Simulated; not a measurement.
## Magnetic orders of a Be₂CoO₃ cell

Level of theory: DFT PBE, scalar-relativistic, plane waves, PAW. All cells share a 420 eV cutoff and Γ-centred k meshes spaced about 0.3 Å⁻¹ or finer (0.25 for metals, 2π included). Collinear spin where magnetic atoms keep a moment.

The cell below was relaxed from parallel moments. Cell and atoms were then relaxed again from each of the other starts listed; signs follow the order of the atoms, and wave vectors are in units of this cell's reciprocal vectors.

```
CELL_PARAMETERS angstrom
2.73239 0.00000 0.00000
-1.36620 2.36632 0.00000
0.00000 0.00000 7.47929
ATOMIC_POSITIONS crystal
Be 0.00000 0.00000 0.01791
Be 0.66667 0.33333 0.31270
Co 0.33333 0.66667 0.64583
O 0.66667 0.33333 0.09125
O 0.33333 0.66667 0.38249
O 0.00000 0.00000 0.79981
```

A. parallel moments
B. no spin polarisation
C. cell doubled with wave vector (0, 0, ½), moments reversed in the second half
D. cell doubled with wave vector (0, ½, 0), moments reversed in the second half

Task: Rank the orders by energy.

Result: C (opposed moments up to 2.3 μB) is level with A within the noise.

```csv
start,ends with,ΔE (meV/atom),largest site moment (μB),net moment (μB/atom),V (Å³/atom),gap on mesh (eV),group
C,opposed,0,2.29,0.00,8.06,0.00,P3m1
A,ferromagnetic,0,2.29,0.46,8.06,0.00,P3m1
D,opposed,6,1.68,0.00,8.11,0.00,Cm
B,no moments,23,0.00,0.00,7.98,0.00,P3m1
```

Only these collinear orders were computed.

For metals, differences of a few meV/atom aren't resolved. In such compounds of Co a zero gap at this level may well be an artefact, since no Hubbard U is applied.

Time and hardware: 4 of the runs behind this (PBE cell relaxation; inputs of 6 to 12 atoms) took 55 s to 10 min of wall time each, on one thread of Intel Xeon Platinum 8375C (Ice Lake). Launch command: `dft run input.yaml --threads 1 --pin off --max-ram 2560MiB --backend cpu --events-out ev --progress --plain --runs-dir out`. The hosts were shared, and the program was a development build.
